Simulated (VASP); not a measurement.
Input and output of a VASP PBEsol single-point calculation on CaSe (distorted zincblende)

INCAR

```
NSW = 0
ISIF = 2
IBRION = -1
PREC = Accurate
NELM = 120
SIGMA = 0.02
EDIFF = 1E-7
LASPH = .TRUE.
NBANDS = 15
LREAL = .FALSE.
LCHARG = .FALSE.
ISMEAR = -1
GGA = PS
LWAVE = .FALSE.
ENCUT = 520
```

KPOINTS

```
KPOINTS created by Atomic Simulation Environment
0
Gamma
6 6 6
0 0 0
```

POSCAR

```
Ca Se
 1.0000000000000000
     0.0644000000000000    3.3161000000000000    3.3182000000000000
     3.2385000000000002    0.0344000000000000    3.3481999999999998
     3.2277999999999998    3.3353999999999999    0.0451000000000000
 Ca  Se
   1   1
Cartesian
  6.4406194799999996  3.3735343200000001  3.3837388399999999
  1.5989607100000001  1.6693135600000002  1.7261352400000001
```

VASP ran with the recommended PBE PAW datasets (16 valence electrons in the cell).

OSZICAR

```
N       E                     dE             d eps       ncg     rms          rms(c)
DAV:   1     0.108049173767E+03    0.10805E+03   -0.71456E+03  3360   0.939E+02
DAV:   2    -0.428673113966E+01   -0.11234E+03   -0.10621E+03  4172   0.230E+02
DAV:   3    -0.947788084069E+01   -0.51911E+01   -0.51429E+01  4708   0.477E+01
DAV:   4    -0.984813253103E+01   -0.37025E+00   -0.37005E+00  4795   0.101E+01
DAV:   5    -0.985095558395E+01   -0.28231E-02   -0.28229E-02  4707   0.112E+00    0.438E+00
DAV:   6    -0.945512486808E+01    0.39583E+00   -0.49874E-01  3997   0.314E+00    0.249E+00
DAV:   7    -0.940280217607E+01    0.52323E-01   -0.19708E-01  4501   0.237E+00    0.972E-01
DAV:   8    -0.940894461242E+01   -0.61424E-02   -0.24448E-02  4074   0.121E+00    0.180E-01
DAV:   9    -0.940899281947E+01   -0.48207E-04   -0.20365E-03  4326   0.380E-01    0.978E-02
DAV:  10    -0.940955408111E+01   -0.56126E-03   -0.51671E-04  3850   0.133E-01    0.257E-02
DAV:  11    -0.940960805498E+01   -0.53974E-04   -0.11471E-04  4501   0.658E-02    0.101E-02
DAV:  12    -0.940960806710E+01   -0.12122E-07   -0.10651E-05  4032   0.165E-02    0.340E-03
DAV:  13    -0.940960928291E+01   -0.12158E-05   -0.15989E-06  4515   0.723E-03    0.228E-03
DAV:  14    -0.940960931419E+01   -0.31275E-07   -0.12028E-07  4226   0.182E-03
   1 F= -.94096093E+01 E0= -.94096093E+01  d E =-.144814E-10
```

From OUTCAR

```
k-points           NKPTS =    112   k-points in BZ     NKDIM =    112   number of bands    NBANDS=     15

   NELECT =      16.0000    total number of electrons

   dimension x,y,z NGX =    36 NGY =   36 NGZ =   36
   dimension x,y,z NGXF=    72 NGYF=   72 NGZF=   72

  energy-cutoff  :      520.00
  volume of cell :       70.11
      direct lattice vectors                 reciprocal lattice vectors
     0.064400000  3.316100000  3.318200000    -0.159268008  0.152068147  0.152487396
     3.238500000  0.034400000  3.348200000     0.155729681 -0.152728807  0.149609730
     3.227800000  3.335400000  0.045100000     0.156740284  0.150201082 -0.153148057

 k-points in reciprocal lattice and weights: KPOINTS created by Atomic Simulation Env
   0.00000000  0.00000000  0.00000000       0.005
   0.16666667 -0.00000000 -0.00000000       0.009
   0.33333333 -0.00000000 -0.00000000       0.009
   0.50000000 -0.00000000 -0.00000000       0.005
   0.00000000  0.16666667  0.00000000       0.009
   0.16666667  0.16666667 -0.00000000       0.009
   0.33333333  0.16666667  0.00000000       0.009
   0.50000000  0.16666667  0.00000000       0.009
   ...

 E-fermi :   0.1197

 k-point     1 :       0.0000    0.0000    0.0000
  band No.  band energies     occupation
      1     -39.2173      2.00000
      2     -20.3222      2.00000
      3     -20.3141      2.00000
      4     -20.3127      2.00000
      5     -10.7360      2.00000
      6      -0.5147      2.00000
      7      -0.5032      2.00000
      8      -0.4318      2.00000
      9       2.6824      0.00000
     10       4.9034      0.00000
     11       5.0733      0.00000
     12       6.8955      0.00000
     13       7.0036      0.00000
     14       7.2171      0.00000
     15       8.5005      0.00000

 k-point     2 :       0.1667   -0.0000   -0.0000
  band No.  band energies     occupation
      1     -39.2167      2.00000
      2     -20.3311      2.00000
      3     -20.3198      2.00000
      4     -20.3147      2.00000
      5     -10.6649      2.00000
      6      -0.9050      2.00000
      7      -0.4822      2.00000
      8      -0.4278      2.00000
      9       3.4563      0.00000
     10       4.7838      0.00000
     11       4.9002      0.00000
     12       6.6045      0.00000
     13       6.9867      0.00000
     14       7.0267      0.00000
     15       8.0747      0.00000

 k-point     3 :       0.3333   -0.0000   -0.0000
  band No.  band energies     occupation
      1     -39.2157      2.00000
      2     -20.3566      2.00000
      3     -20.3234      2.00000
      4     -20.3186      2.00000
      5     -10.5212      2.00000
      6      -1.4368      2.00000
      7      -0.4380      2.00000
      8      -0.3782      2.00000
      9       4.4331      0.00000
     10       4.8126      0.00000
     11       4.8928      0.00000
     12       5.6915      0.00000
     13       6.4301      0.00000
     14       6.4986      0.00000
     15       7.8774      0.00000

 k-point     4 :       0.5000   -0.0000   -0.0000
  band No.  band energies     occupation
      1     -39.2151      2.00000
      2     -20.3696      2.00000
      3     -20.3248      2.00000
      4     -20.3205      2.00000
      5     -10.4486      2.00000
      6      -1.6250      2.00000
      7      -0.4260      2.00000
      8      -0.3528      2.00000
      9       4.5171      0.00000
     10       5.0093      0.00000
     11       5.1545      0.00000
     12       5.3495      0.00000
     13       5.9002      0.00000
     14       5.9556      0.00000
     15       8.7082      0.00000

 k-point     5 :       0.0000    0.1667    0.0000
  band No.  band energies     occupation
      1     -39.2168      2.00000
      2     -20.3290      2.00000
      3     -20.3200      2.00000
      4     -20.3156      2.00000
      5     -10.6680      2.00000
      6      -0.9252      2.00000
      7      -0.4816      2.00000
      8      -0.4003      2.00000
      9       3.4507      0.00000
     10       4.7825      0.00000
     11       4.9325      0.00000
     12       6.5803      0.00000
     13       6.9419      0.00000
     14       7.0525      0.00000
     15       7.9640      0.00000

 k-point     6 :       0.1667    0.1667   -0.0000
  band No.  band energies     occupation
      1     -39.2167      2.00000
      2     -20.3276      2.00000
      3     -20.3249      2.00000
      4     -20.3162      2.00000
      5     -10.6486      2.00000
      6      -0.9760      2.00000
      7      -0.4905      2.00000
      8      -0.4317      2.00000
      9       3.6635      0.00000
     10       4.4362      0.00000
     11       5.1878      0.00000
     12       6.6044      0.00000
     13       6.7812      0.00000
     14       6.8664      0.00000
     15       8.1095      0.00000

 k-point     7 :       0.3333    0.1667    0.0000
  band No.  band energies     occupation
      1     -39.2158      2.00000
      2     -20.3486      2.00000
      3     -20.3271      2.00000
      4     -20.3199      2.00000
      5     -10.5314      2.00000
      6      -1.3378      2.00000
      7      -0.5121      2.00000
      8      -0.4123      2.00000
      9       3.9882      0.00000
     10       4.7379      0.00000
     11       5.2831      0.00000
     12       5.8769      0.00000
     13       6.2998      0.00000
     14       6.7642      0.00000
     15       8.1975      0.00000

 k-point     8 :       0.5000    0.1667    0.0000
  band No.  band energies     occupation
      1     -39.2150      2.00000
      2     -20.3651      2.00000
      3     -20.3283      2.00000
      4     -20.3245      2.00000
      5     -10.4330      2.00000
      6      -1.4892      2.00000
      7      -0.6365      2.00000
      8      -0.3742      2.00000
      9       4.0288      0.00000
     10       4.6745      0.00000
     11       5.2358      0.00000
     12       5.9270      0.00000
     13       6.1233      0.00000
     14       6.3863      0.00000
     15       8.7765      0.00000

 k-point     9 :      -0.3333    0.1667    0.0000
  band No.  band energies     occupation
      1     -39.2152      2.00000
      2     -20.3629      2.00000
      3     -20.3270      2.00000
      4     -20.3239      2.00000
      5     -10.4529      2.00000
      6      -1.4372      2.00000
      7      -0.6670      2.00000
      8      -0.3545      2.00000
      9       4.2504      0.00000
     10       4.7154      0.00000
     11       4.9384      0.00000
     12       6.0082      0.00000
     13       6.1841      0.00000
     14       6.5426      0.00000
     15       8.3361      0.00000

 k-point    10 :      -0.1667    0.1667    0.0000
  band No.  band energies     occupation
      1     -39.2160      2.00000
      2     -20.3453      2.00000
      3     -20.3218      2.00000
      4     -20.3201      2.00000
      5     -10.5706      2.00000
      6      -1.2299      2.00000
      7      -0.5395      2.00000
      8      -0.3758      2.00000
      9       4.2499      0.00000
     10       4.5634      0.00000
     11       4.9540      0.00000
     12       5.9907      0.00000
     13       6.5607      0.00000
     14       7.0494      0.00000
     15       8.0880      0.00000

 k-point    11 :       0.0000    0.3333    0.0000
  band No.  band energies     occupation
      1     -39.2158      2.00000
      2     -20.3528      2.00000
      3     -20.3238      2.00000
      4     -20.3189      2.00000
      5     -10.5305      2.00000
      6      -1.4573      2.00000
      7      -0.4418      2.00000
      8      -0.3440      2.00000
      9       4.4738      0.00000
     10       4.7994      0.00000
     11       4.9397      0.00000
     12       5.6672      0.00000
     13       6.4103      0.00000
     14       6.5244      0.00000
     15       7.7793      0.00000

 k-point    12 :       0.1667    0.3333   -0.0000
  band No.  band energies     occupation
      1     -39.2159      2.00000
      2     -20.3440      2.00000
      3     -20.3287      2.00000
      4     -20.3208      2.00000
      5     -10.5378      2.00000
      6      -1.3370      2.00000
      7      -0.5207      2.00000
      8      -0.4014      2.00000
      9       4.0097      0.00000
     10       4.7686      0.00000
     11       5.2778      0.00000
     12       5.8469      0.00000
     13       6.2444      0.00000
     14       6.8147      0.00000
     15       8.1848      0.00000

 k-point    13 :       0.3333    0.3333   -0.0000
  band No.  band energies     occupation
      1     -39.2154      2.00000
      2     -20.3526      2.00000
      3     -20.3329      2.00000
      4     -20.3222      2.00000
      5     -10.4725      2.00000
      6      -1.5189      2.00000
      7      -0.4425      2.00000
      8      -0.3978      2.00000
      9       3.4014      0.00000
     10       5.0748      0.00000
     11       5.5638      0.00000
     12       5.9699      0.00000
     13       6.1056      0.00000
     14       6.2796      0.00000
     15       8.5958      0.00000

 ...

  Total       -0.1625677     -0.2077896     -0.2365492     -0.5018079      0.0261639     -0.2344482
  in kB       -3.7151345     -4.7485825     -5.4058210    -11.4677358      0.5979190     -5.3578069
  external PRESSURE =      -4.6231793 kB  Pullay stress =       0.0000000 kB

 POSITION                                       TOTAL-FORCE (eV/Angst)
 -----------------------------------------------------------------------------------
      6.44062      3.37353      3.38374        -0.026912      0.103394      0.318253
      1.59896      1.66931      1.72614         0.026912     -0.103394     -0.318253
 -----------------------------------------------------------------------------------
    total drift:                                0.000042     -0.000039     -0.000002

  FREE ENERGIE OF THE ION-ELECTRON SYSTEM (eV)
  ---------------------------------------------------
  free  energy   TOTEN  =        -9.4096093142 eV

  energy  without entropy=       -9.4096093142  energy(sigma->0) =       -9.40960931
```

```yaml
gap_between_bands_v_and_c_on_the_k_mesh: 3.00 eV
least_direct_gap_on_the_k_mesh: 3.11 eV
pressure: -0.5 GPa
largest_force: 0.34 eV/Å
```

Band v is the last that the valence electrons fill when counted band by band, and c is the next.
